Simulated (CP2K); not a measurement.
Runs of CP2K 2026.2 on PtS. It takes space group Fm-3m (No. 225, cubic). The conventional cell has a = 5.335 Å, b = 5.335 Å, c = 5.335 Å, α = 90.00°, β = 90.00°, γ = 90.00°. Pt (site symmetry m-3m) has 6 S at 2.67 Å as nearest neighbours. S (site symmetry m-3m) is surrounded by 6 Pt at 2.67 Å. The cell comes from a database or a generator and needn't be the stable form of this composition.

| task | level | cutoff of the non-local correlation (Ry) | points a segment of the path (NPOINTS) | bands added on the path | gap on the mesh (eV) | pressure (GPa) |
| --- | --- | --- | --- | --- | --- | --- |
| single point | rev-vdW-DF2 | 300 | - | - | none | -17.0 |
| single point | RPBE | - | - | - | none | -13.6 |
| band structure | PBEsol | - | 8 | 2 | none | (a) |
| band structure | LDA | - | 8 | 2 | none | -23.4 |
| single point | PBE | - | - | - | none | -16.1 |
| single point | BLYP | - | - | - | none | (b) |
| band structure | r2SCAN | - | 8 | 2 | none | -18.5 |

Alike in all rows: potentials or basis POTENTIAL_UZH Pt GTH-PBE-q18, S GTH-PBE-q6; TZVP-MOLOPT-PBE-GTH basis; no spin polarisation; cell as given; k mesh 9 × 9 × 9; smearing fermi-dirac 0.05 eV.

Task: Estimate the missing entries.

Result: (a) -21.3; (b) -8.2.

Caveats: the basis of atomic orbitals isn't converged, which shifts pressures, moduli and gaps; the potentials were made for another functional, which shifts forces and pressure (some runs).

A k mesh can miss the band edges, and the runs leave out spin-orbit coupling on Pt.

A gap of «none» marks a metal or a gap under the smearing width.

Not every run made on this cell is shown here.

Wall times with 2 atoms in the input: BLYP single point, 30 s; LDA band structure, 30 s; RPBE single point, 31 s; PBE single point, 31 s; PBEsol band structure, 31 s; rev-vdW-DF2 single point, 33 s; r2SCAN band structure, 74 s. They ran on one thread of Arm Neoverse V1. Launch command of the longest: `OMP_NUM_THREADS=1 cp2k.psmp -i pts_bands.inp -o pts_bands.out`. The times give a sense of scale, and aren't a controlled comparison. The hosts were shared, so the times are rough.
